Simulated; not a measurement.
# BaZn (CsCl type): other levels of theory at one geometry

An exercise on one series of results from a longer session: the logs are not shown, and one member is left open.

Computed with an electronic-structure code (DFT at several levels, plane waves, PAW, unless a step's input says otherwise).

1 further run of the same task is left out (it didn't finish). Runs told in other sessions of the task aren't counted.

### The system as given

The structure is cubic, space group Pm-3m (No. 221). The conventional cell has a = 4.099 Å, b = 4.099 Å, c = 4.099 Å, α = 90.00°, β = 90.00°, γ = 90.00°. Around Ba (site symmetry m-3m) lie 8 Zn at 3.55 Å. Around Zn (site symmetry m-3m) lie 8 Ba at 3.55 Å.

Coordinates:

```cif
data_structure
_symmetry_space_group_name_H-M 'Pm-3m'
_symmetry_Int_Tables_number 221
_cell_length_a 4.0993
_cell_length_b 4.0993
_cell_length_c 4.0993
_cell_angle_alpha 90.000
_cell_angle_beta 90.000
_cell_angle_gamma 90.000
_cell_volume 68.88
loop_
_atom_site_label
_atom_site_type_symbol
_atom_site_symmetry_multiplicity
_atom_site_Wyckoff_symbol
_atom_site_fract_x
_atom_site_fract_y
_atom_site_fract_z
_atom_site_occupancy
Ba1 Ba 1 a 0.00000 0.00000 0.00000 1
Zn1 Zn 1 b 0.50000 0.50000 0.50000 1
```

An earlier run at PBE left this cell at 34.442 Å³/atom and 0.00 GPa (8×8×8 mesh), no gap.

Levels to run: PBE+SOC; r²SCAN; PBEsol; LDA. Hardware: 2 threads of Arm Neoverse V1, shared host.

The first run:

File input.yaml:

```yaml
crystal:
  lattice:
    - [4.0992812372, 0.0, 0.0]
    - [0.0, 4.0992812372, 0.0]
    - [0.0, 0.0, 4.0992812372]
  atoms:
    - { symbol: Ba, position: [0.0, 0.0, 0.0] }
    - { symbol: Zn, position: [0.5, 0.5, 0.5] }
basis:
  ecutwfc: 420
  ecutrho_ratio: 4
kpoints:
  mp_grid: { grid: [8, 8, 8] }
hamiltonian:
  xc: pbe
scf:
  occupations: { method: gaussian, width: 0.05 }
output:
  forces: true
  stress: true
  eigenvalues: true
  populations: true
  dos: { projected: true, de: 0.02 }
  write_density: true
  write_potential: true
  elf: true
  volumetric_format: npy
magnetization:
  noncollinear: true
  spin_orbit: true
```

On the command line:

```console
dft run input.yaml --threads 2 --pin off --max-ram 2662MiB --backend cpu --events-out ev --progress --plain --runs-dir out
```

Steps of the session up to this table: PBE+SOC; r²SCAN; PBEsol; LDA.

One table of the session follows, with a row left open; its other results are not shown here.

```
  level  pressure (GPa)
    PBE             0.0
    LDA            -2.8
 PBEsol               ?
PBE+SOC             0.0
 r²SCAN            -0.4
```

**Question.** Estimate the row for PBEsol.

**Answer.** pressure (GPa): -1.7. In the column «pressure (GPa)» it lies between LDA (-2.8) and r²SCAN (-0.4).

The pressure runs from -2.8 GPa (LDA) to 0.0 GPa (PBE); a negative pressure means that level wants a smaller cell, a positive one a larger cell. Total energies of different levels have different zeros and can't be compared.

Wall-clock times with 2 atoms in the input: LDA single point, 1.8 s; PBEsol single point, 1.9 s; r2SCAN single point, 4.3 s; PBE single point, 10 s; PBE single point with spin-orbit coupling, 14 s. They ran on 2 threads of Arm Neoverse V1. Each time covers all that its run computed. The machines were shared, and the program was a development build.
